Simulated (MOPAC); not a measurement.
## SiGe₃: one setting at a time in MOPAC

Simulated with MOPAC 23.2.5. This is a test of settings. The cell was built from a prototype and was relaxed with r2SCAN in plane waves (unnamed code). Not every such cell is a known phase. All runs are without spin polarisation.

The symmetry is P-4m2 (No. 115, tetragonal); conventional cell a = 3.970 Å, c = 5.594 Å, 22.04 Å³ an atom. Around Si lie 4 Ge at 2.41 Å; around Ge lie 2 Si at 2.41 Å and 2 Ge at 2.45 Å; around Ge lie 4 Ge at 2.45 Å.

The base run uses PM7 on a cluster of 72 atoms.

```
PM7 1SCF GRADIENTS AUX(PRECISION=6) THREADS=1
crystal as a cluster of 3x3x2 conventional cells

Si 0.000000 1 0.000000 1 0.000000 1
Ge 0.000000 1 1.984954 1 1.366562 1
Ge 1.984954 1 1.984954 1 2.796977 1
Ge 1.984954 1 0.000000 1 4.227393 1
Si 0.000000 1 0.000000 1 5.593955 1
Ge 0.000000 1 1.984954 1 6.960516 1
Ge 1.984954 1 1.984954 1 8.390932 1
Ge 1.984954 1 0.000000 1 9.821348 1
Si 0.000000 1 3.969908 1 0.000000 1
Ge 0.000000 1 5.954862 1 1.366562 1
Ge 1.984954 1 5.954862 1 2.796977 1
Ge 1.984954 1 3.969908 1 4.227393 1
Si 0.000000 1 3.969908 1 5.593955 1
Ge 0.000000 1 5.954862 1 6.960516 1
Ge 1.984954 1 5.954862 1 8.390932 1
Ge 1.984954 1 3.969908 1 9.821348 1
Si 0.000000 1 7.939815 1 0.000000 1
Ge 0.000000 1 9.924769 1 1.366562 1
Ge 1.984954 1 9.924769 1 2.796977 1
Ge 1.984954 1 7.939815 1 4.227393 1
Si 0.000000 1 7.939815 1 5.593955 1
Ge 0.000000 1 9.924769 1 6.960516 1
Ge 1.984954 1 9.924769 1 8.390932 1
[... 35 lines left out ...]
Ge 9.924769 1 5.954862 1 2.796977 1
Ge 9.924769 1 3.969908 1 4.227393 1
Si 7.939815 1 3.969908 1 5.593955 1
Ge 7.939815 1 5.954862 1 6.960516 1
Ge 9.924769 1 5.954862 1 8.390932 1
Ge 9.924769 1 3.969908 1 9.821348 1
Si 7.939815 1 7.939815 1 0.000000 1
Ge 7.939815 1 9.924769 1 1.366562 1
Ge 9.924769 1 9.924769 1 2.796977 1
Ge 9.924769 1 7.939815 1 4.227393 1
Si 7.939815 1 7.939815 1 5.593955 1
Ge 7.939815 1 9.924769 1 6.960516 1
Ge 9.924769 1 9.924769 1 8.390932 1
Ge 9.924769 1 7.939815 1 9.821348 1
Tv 11.909723 1 0.000000 1 0.000000 1
Tv 0.000000 1 11.909723 1 0.000000 1
Tv 0.000000 1 0.000000 1 11.187909 1
```

Command: `mopac run.mop`. It took 5.5 s on 1 thread of Arm Neoverse V1, with other jobs on the host, peak memory 0.04 GiB.

It converged with a gap of 4.30 eV. MOPAC's gap is a Hartree-Fock orbital gap, usually far wider than a measured one, and its energy is the heat of formation.

Each further run moved one setting: method (Hamiltonian); CHARGE (charge of the cell); cluster (size of the cluster in conventional cells). Changes are from the base run, which isn't itself converged in every setting; energies of another Hamiltonian, functional, basis or charge aren't compared.

| setting | how it ended | gap change (eV) | energy change (meV/atom) | time (s) |
| --- | --- | --- | --- | --- |
| method = MNDO | converged | 4.01 | – | 5.7 |
| method = PM3 | converged | -0.06 | – | 9.2 |
| method = RM1 | refused | – | – | 0.06 |
| method = PM6-D3H4 | converged | 0.70 | – | 20 |
| CHARGE = 2 (poor on purpose) | refused | – | – | 0.06 |
| cluster = 1x1x1 (poor on purpose) | refused | – | – | 0.06 |

With method = RM1 nothing was computed: the Hamiltonian has no parameters for an element here. With CHARGE = 2 nothing was computed: the program refuses a charged unit cell. With cluster = 1x1x1 nothing was computed: the program stopped at its input check.

The end of the log, shortened, for method = RM1:

```
    NO.       ATOM           X           Y           Z
 DATA ARE NOT AVAILABLE FOR ELEMENT NO. 14
 DATA ARE NOT AVAILABLE FOR ELEMENT NO. 32
          SOME ELEMENTS HAVE BEEN SPECIFIED FOR WHICH
          NO PARAMETERS ARE AVAILABLE.  CALCULATION STOPPED.
          Parameters for some elements are missing
           Empirical Formula: Si18 Ge54  =    72 atoms
 *     Error and normal termination messages reported in this calculation     *
 * Parameters for some elements are missing                                   *
 * JOB ENDED NORMALLY                                                         *
 TOTAL JOB TIME:             0.00 SECONDS
 == MOPAC DONE ==
```

Spin-orbit coupling is left out.
